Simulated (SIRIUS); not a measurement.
CuO:

```
Cu O
1.0
     2.83633    0.00000    0.00000
    -1.41816    2.45633    0.00000
     0.00000    0.00000    2.76811
Cu O
1 1
Direct
  0.00000 0.00000 0.00000
  0.66667 0.33333 0.50000
```

Measurements of this composition are mostly on another form, of space group No. 15.

Base run:

```yaml
Program: SIRIUS 7.10.0
Functional: PW91
Potentials_or_basis: PseudoDojo 0.4.1 PBE standard (scalar relativistic)
Cutoff: 1254 eV
Density_cutoff: 5016 eV
k_mesh: 9 × 9 × 8
Occupations: fermi-dirac, width 0.05 eV
Spin: no spin polarisation
```

Its results: band gap on the k mesh none (metal or under the smearing width); pressure -1.6 GPa.

Problem. After a change of settings the same cell gave: band gap on the k mesh none (metal or under the smearing width); pressure -7.0 GPa. Which change was it?
A. functional from PW91 to BLYP; libxc names from ["XC_GGA_X_PW91", "XC_GGA_C_PW91"] to ["XC_GGA_X_B88", "XC_GGA_C_LYP"]
B. functional from PW91 to LDA; libxc names from ["XC_GGA_X_PW91", "XC_GGA_C_PW91"] to ["XC_LDA_X", "XC_LDA_C_PW"]
C. functional from PW91 to PBEint; libxc names from ["XC_GGA_X_PW91", "XC_GGA_C_PW91"] to ["XC_GGA_X_PBEINT", "XC_GGA_C_PBEINT"]
D. functional from PW91 to RPBE; libxc names from ["XC_GGA_X_PW91", "XC_GGA_C_PW91"] to ["XC_GGA_X_RPBE", "XC_GGA_C_PBE"]

Solution. C.

Caveats: the potentials were made for another functional, which shifts forces and pressure; an odd number of electrons without spin polarisation forces a metal; a magnetic or distorted state may lie lower; the run has no spin polarisation; semilocal functionals often make such compounds metallic where correlation or magnetic order opens a gap, which also shifts bond lengths.

Timing: 11 timed runs behind this (inputs of 2 atoms) took 51 to 52 s of wall time each (median 51 s), on one thread of Arm Neoverse V1. For example: PBEint single point, 51 s; PW91 single point, 51 s; PBEsol single point, 51 s; PBE single point, 51 s; RPBE single point, 52 s; LDA single point, 52 s. The times give a sense of scale, and aren't a controlled comparison. The hosts were shared with other jobs, which can slow a run.
